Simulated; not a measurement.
Method: DFT PBE, scalar-relativistic, plane waves, PAW. Cutoff 420 eV, Γ-centred meshes of about 0.25 Å⁻¹ or finer for metals and 0.3 Å⁻¹ for insulators (2π included), Gaussian smearing. These runs have no spin polarisation.

These are static total energies at zero pressure.

Two relaxed structures of CuAu3Se3:

A.

```xyz
7
Lattice="3.5333 2.0399 3.7784 -3.5333 2.0399 3.7784 0.0000 -4.0798 3.7784" Properties=species:S:1:pos:R:3 pbc="T T T"
Cu    0.0000    0.0000    0.0000
Se    0.0000    0.0000    5.6676
Se    0.0000    0.0000    9.0189
Se    0.0000    0.0000    2.3163
Au    0.0000    2.0399    3.7784
Au   -1.7666   -1.0200    3.7784
Au    1.7666   -1.0200    3.7784
```

B.

```xyz
7
Lattice="5.3033 0.0000 0.0000 0.0000 5.3033 0.0000 0.0000 0.0000 5.3033" Properties=species:S:1:pos:R:3 pbc="T T T"
Cu    0.0000    0.0000    0.0000
Se    2.6517    0.0000    0.0000
Se    0.0000    2.6517    0.0000
Se    0.0000    0.0000    2.6517
Au    0.0000    2.6517    2.6517
Au    2.6517    0.0000    2.6517
Au    2.6517    2.6517    0.0000
```

Question: Which form is favoured at zero pressure, and by what margin per atom?

Answer: A is lower, by 10 meV/atom. A has space group R-3m (No. 166), 23.3 Å³/atom and no gap on its mesh; B has space group Pm-3m (No. 221), 21.3 Å³/atom and no gap. Counting Se atoms around Au and Cu (those within 1.25 times the shortest such distance or 1.15 times the sum of covalent radii; a plus sign parts nearer from farther groups), A has Cu 2, Au 2+2 and B has Cu 6, Au 4. The lower one is the more open, so pressure narrows the difference. Even the lower one lies +0.07 eV/atom against the reference forms of the elements (uncorrected), so neither is stable at this level. Both come from trial cells of a structure search.

The k mesh leaves some 4 meV/atom of noise in the energy of each metallic cell. These runs have no spin–orbit coupling, which can matter for Au. No Hubbard U is applied to the 3d shell of Cu. Trial moments fell under 0.15 μB along the way in R-3m and Pm-3m; another start might hold them. A has imaginary phonons (to 33i cm⁻¹ on its k mesh, which matters in a metal), so it may be a saddle point. Other cells relaxed within their symmetry can be saddle points.

Wall-clock times, where recorded: PBE cell relaxation (4 runs, 7 atoms), 69 s to 4.9 min each on one thread; PBE phonon run, 13 min on 3 threads. They ran on Intel Xeon at 2.5 GHz (Skylake/Cascade Lake). Launch command of the longest: `dft run input.yaml --threads 3 --pin off --max-ram 7680MiB --backend cpu --events-out ev --progress --plain --runs-dir out`. This isn't a like-for-like benchmark. The hosts were shared, so the times are rough. The program was a development build.
